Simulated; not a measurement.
Method: DFT PBE, scalar-relativistic, plane waves, PAW. All cells share a 420 eV cutoff and Γ-centred k meshes spaced about 0.3 Å⁻¹ or finer (0.25 for metals, 2π included). No spin polarisation.

Temperature and zero-point effects are left out.

Two forms of Si₃B were relaxed alike.

1.

```cif
data_structure
_symmetry_space_group_name_H-M 'R-3m:H'
_symmetry_Int_Tables_number 166
_cell_length_a 3.5453
_cell_length_b 3.5453
_cell_length_c 36.4915
_cell_angle_alpha 90.000
_cell_angle_beta 90.000
_cell_angle_gamma 120.000
_cell_volume 397.21
loop_
_atom_site_label
_atom_site_type_symbol
_atom_site_symmetry_multiplicity
_atom_site_Wyckoff_symbol
_atom_site_fract_x
_atom_site_fract_y
_atom_site_fract_z
_atom_site_occupancy
Si1 Si 6 c 0.33333 0.66667 0.95956 1
Si2 Si 6 c 0.00000 0.00000 0.77239 1
Si3 Si 6 c 0.66667 0.33333 0.80118 1
B1 B 6 c 0.00000 0.00000 0.97693 1
```

2.

```cif
data_structure
_symmetry_space_group_name_H-M 'P-4m2'
_symmetry_Int_Tables_number 115
_cell_length_a 3.4269
_cell_length_b 3.4269
_cell_length_c 5.4511
_cell_angle_alpha 90.000
_cell_angle_beta 90.000
_cell_angle_gamma 90.000
_cell_volume 64.02
loop_
_atom_site_label
_atom_site_type_symbol
_atom_site_symmetry_multiplicity
_atom_site_Wyckoff_symbol
_atom_site_fract_x
_atom_site_fract_y
_atom_site_fract_z
_atom_site_occupancy
Si1 Si 2 g 0.50000 0.00000 0.80449 1
Si2 Si 1 c 0.50000 0.50000 0.50000 1
B1 B 1 a 0.00000 0.00000 0.00000 1
```

Problem. Which would you expect to be lower, and how large is the difference?

Solution. Cell 2 is lower, by 114 meV/atom. Cell 1 has Si and B ordered on diamond sites, space group R-3m (No. 166), 16.6 Å³/atom and no gap on its mesh; cell 2 has Si and B ordered on diamond sites, space group P-4m2 (No. 115), 16.0 Å³/atom and no gap. Counting Si atoms around B (those within 1.25 times the shortest such distance or 1.15 times the sum of covalent radii), cell 1 has B 3 and cell 2 has B 4. Cell 1 holds Si–Si nets (shortest 2.30 Å) and B–B pairs (shortest 1.68 Å); cell 2 holds Si–Si nets (shortest 2.39 Å). The denser one is the lower, and pressure would at first widen the difference. Even the lower one lies +0.18 eV/atom against the reference forms of the elements (uncorrected), so neither is stable at this level. In cell 1, Si on its first site has 3 B at 2.14 Å and 1 Si at 2.38 Å; around Si on its second site lie 4 Si at 2.30–2.38 Å; around B lie 1 B at 1.68 Å and 3 Si at 2.14 Å; 1 more site not described. In cell 2, Si on a site of symmetry 2mm has 2 B at 2.02 Å and 2 Si at 2.39 Å; around Si on a site of symmetry -4m2 lie 4 Si at 2.39 Å; B has 4 Si at 2.02 Å. Both come from trial cells of a structure search, whose lowest cell (Pmmn, 16.2 Å³/atom) lies 23 meV/atom below the lower of the two.

With atoms moved at random, cell 2 ended within 5 meV/atom of its own energy, in a cell of lower symmetry. Other cells relaxed within their symmetry can be saddle points. Some structure types and database cells were kept out of the candidates from the start, so a known form may be missing.

The preference for cell 2 probably reflects how each framework accommodates the small boron atom. There, boron is bonded only to silicon, with Si–B contacts of 2.02 Å beside Si–Si bonds of 2.39 Å. In cell 1, boron-containing and pure silicon layers must share one in-plane lattice. This stretches and weakens the Si–B bonds to 2.14 Å while shortening some Si–Si bonds to 2.30 Å, and the B–B pairs evidently do not repay that strain.

The missing gap has a simpler origin. A fully bonded diamond network needs four valence electrons per atom, and boron brings only three, so each boron leaves a hole in the bonding states. This electron deficiency probably also contributes to the positive formation energy of both cells. It fits the known chemistry, in which boron dissolves only sparingly in silicon and the established silicon borides are boron-rich, with icosahedral clusters that share electrons through multicentre bonds. The 23 meV/atom gained by the Pmmn cell is too little to make the composition stable against the elements.

Timing: 3 of the runs behind this (PBE cell relaxation; inputs of 4 to 8 atoms) needed 44 s to 2.4 min of wall time each, on one thread of Arm Neoverse V2. Launch command: `dft run input.yaml --threads 1 --pin off --max-ram 2560MiB --backend cpu --events-out ev --progress --plain --runs-dir out`. The hosts were shared, and the program was a development build.
